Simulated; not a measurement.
input.yaml

```yaml
crystal:
  lattice:
    - [-2.5253189155, 2.8919502874, 1.3906565147]
    - [2.8919502874, -2.5253189155, 1.3906565147]
    - [2.6998714008, 2.6998714008, -0.7191704855]
  atoms:
    - { symbol: Au, position: [0.0114745961, 0.9885254039, 0.0] }
    - { symbol: Au, position: [0.7385254039, 0.2614745961, 0.5] }
hamiltonian:
  xc: blyp
  pseudopotentials:
    kind: paw
    paw:
      Au: "pseudopotentials/Au.paw"
basis:
  ecutwfc: 420
  fft_grid_basis: typed
kpoints:
  mp_grid: { grid: [19, 19, 13], shift: [0, 0, 0] }
magnetization:
  spin_polarized: false
scf:
  occupations: { method: fermi_dirac, width: 0.1 }
```

Terminal output

```
Engine: dft, aarch64-unknown-linux-gnu
Pseudopotentials: kind: paw
Pseudopotential: Au, paw, valence charge 19, recommended cutoff 420 eV (normal) 
Functional definition: BLYP
  parameter beta = 0.0042
  parameter a = 0.04918
  parameter b = 0.132
  parameter c = 0.2533
  parameter d = 0.349
  exchange = b88_x(beta = beta)
  correlation = lyp_c(a = a, b = b, c = c, d = d)
Crystal: 2 atoms, lattice volume = 42.108 Å³
Basis set: ecut = 420 eV, 833 PW (Γ), exchange–correlation on 60×60×54 points (8 copies of the dense FFT grid, shifted against one another)
Bands: 23, of which v1, the nominal top of the filled ones, is band 19 counted from 1 (18 counted from 0)
Symmetry: 4 space group operations
Space group: C2/c (ITA 15), of the structure as read, at distance tolerance 3.5e-5 Å
k-points: 1240 of 4693
Non-local potential: Au, projectors of the file, l = 0: 3, l = 1: 2, l = 2: 2, l = 3: 1
PAW form: soft (Blöchl's): semilocal exchange-correlation on the pseudo side does not see the compensation charge
PAW frozen core: Au, regenerated for the run's functional, and the local potential with it (the file was generated under x = pbe(κ = 0.804, μ = 0.2195149727645171), c = pbe(β = 0.06672455060314922))
PAW one-centre angular grid: Au, 590 points (default); XC on 64 Gauss nodes
Initial density: superposition of atomic densities (neutral atoms: chi_scale 0, normalization atom), corrected by the library's trained network
Initial wavefunctions: pseudopotential atomic-orbital guess
Functional: x = b88, c = lyp
SCF iter   1: F=—  HF=-26352.009984 eV  |F-HF|=—  |Δ(HF+E_count)|=         —  Δρ=4.53e-3  dr2=8.94e-3  ethr=1.77e-3  ⟨swp⟩=5.2  Hψ=109147  notcnv=0
SCF iter   2: F=—  HF=-26352.010810 eV  |F-HF|=—  |Δ(HF+E_count)|=   8.25e-4  Δρ=2.83e-3  dr2=3.28e-3  ethr=2.35e-5  ⟨swp⟩=2.3  Hψ=50957  notcnv=0
SCF iter   3: F=—  HF=-26352.010895 eV  |F-HF|=—  |Δ(HF+E_count)|=   8.54e-5  Δρ=6.56e-4  dr2=2.05e-4  ethr=8.63e-6  ⟨swp⟩=2.3  Hψ=41956  notcnv=0
SCF iter   4: F=—  HF=-26352.010967 eV  |F-HF|=—  |Δ(HF+E_count)|=   7.23e-5  Δρ=1.92e-4  dr2=1.32e-5  ethr=5.39e-7  ⟨swp⟩=2.1  Hψ=39366  notcnv=0
SCF iter   5: F=—  HF=-26352.010979 eV  |F-HF|=—  |Δ(HF+E_count)|=   1.21e-5  Δρ=5.24e-5  dr2=1.24e-6  ethr=3.48e-8  ⟨swp⟩=2.1  Hψ=41695  notcnv=0
SCF iter   6: F=-26352.010980 eV  HF=-26352.010980 eV  |F-HF|=1.80e-8  |Δ(HF+E_count)|=   4.38e-7  Δρ=1.09e-5  dr2=4.66e-8  ethr=2.63e-10  ⟨swp⟩=1.2  Hψ=75710  notcnv=0
SCF 1 converged in 6 iterations: F = -26352.010980 eV  dr2 = 4.66e-8
SCF converged after 6 iterations
Free energy (F): -26352.010980 eV
Harris-Foulkes:  -26352.010980 eV  (|F-HF|=1.80e-8)
Internal energy: -26351.992524 eV  (E = F + TS)
E sigma→0 (E₀):  -26352.001752 eV
Entropy (-TS):   -0.018456 eV (-9.228 meV/atom)
Fermi energy:    15.750776 eV
--- Per-component energies (eV) ---
  E_band       = -570.823925
  E_kinetic    = 1208.618222
  E_local      = -4150.482559  (includes V_loc(G=0)·N_el)
  E_nonlocal   = 143.078842
  E_hartree    = 1742.810854
  E_xc         = -448.351226
  E_vxc        = -539.408820  (∫ρ·V_xc dr)
  E_paw        = -19473.318088  (= ΣΔE_a)
  E_vpaw       = -718.263896  (= ΣTr[D̂ρ^β])
  E_aug_tail   = 0.002650  (compensation charges beyond the density's cutoff)
  E_ewald      = -5374.635802
  E_core_change = 0.284584  (= ΣΔE_core)
  E_smearing   = -0.018456  (= −TS)
  E_closure    = 0.000000  (closes the sum)
  Σ components = -26352.010980   (vs F -26352.010980, Δ=0.00e0)
```

Timing: the run behind this (2 atoms in its input) took 22 s of wall time on 2 threads of Arm Neoverse V2. The host was shared, and the program was a development build.
